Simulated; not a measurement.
# WC: single point with PBE

WC:

```
W C
1.0
     1.64035   -2.11804    0.00000
     1.64035    2.11804    0.00000
     0.00000    0.00000    4.30942
W C
1 1
Direct
  0.50000 0.50000 0.50000
  0.00000 0.00000 0.00000
```

The cell was built by a generator and needn't be a form met in nature.

* Program: an electronic-structure code
* Task: single point
* Functional: PBE
* Potentials or basis: built-in PAW
* Cutoff: 420 eV (not typed: the program's choice for these potentials)
* k mesh: 10 × 10 × 6
* Occupations: gaussian, width 0.029 eV
* Spin: no spin polarisation

The pressure is -32.2 GPa and the band gap on the k mesh is none (metal or under the smearing width).

Stress tensor (GPa, compression positive):
```
-35.22   0.00   0.00
  0.00  -2.32   0.00
  0.00   0.00 -58.91
```

Levels at points of the mesh, in eV from the Fermi level:
```
              k point  band 6  band 7  band 8  band 9  band 10  band 11  band 12  band 13
   (0.00, 0.00, 0.00)   -5.59   -3.42   -3.21    1.81     2.06     2.10     2.65     2.71
  (0.00, 0.00, -0.50)   -7.94   -3.39   -2.68    0.20     2.03     2.58     3.67     4.40
  (0.00, -0.50, 0.00)   -5.83   -4.82   -3.71    1.84     1.87     2.58     3.50     4.33
 (0.00, -0.50, -0.50)   -4.49   -3.94   -2.49   -0.68     0.22     2.20     2.35     2.61
 (-0.50, -0.50, 0.00)   -3.75   -3.30   -2.62   -0.90    -0.75    -0.20     0.99     6.05
(-0.50, -0.50, -0.50)   -5.69   -5.02   -2.88    0.21     1.06     2.64     3.62     4.16
```

Wall time 0.92 s on 2 threads of Intel(R) Xeon(R) 6975P-C (Granite Rapids), with other jobs on the host, peak memory 0.38 GiB.

Caveat: the pressure on the cell as given is tens of GPa. Spin-orbit coupling is left out, which matters for the levels of W.
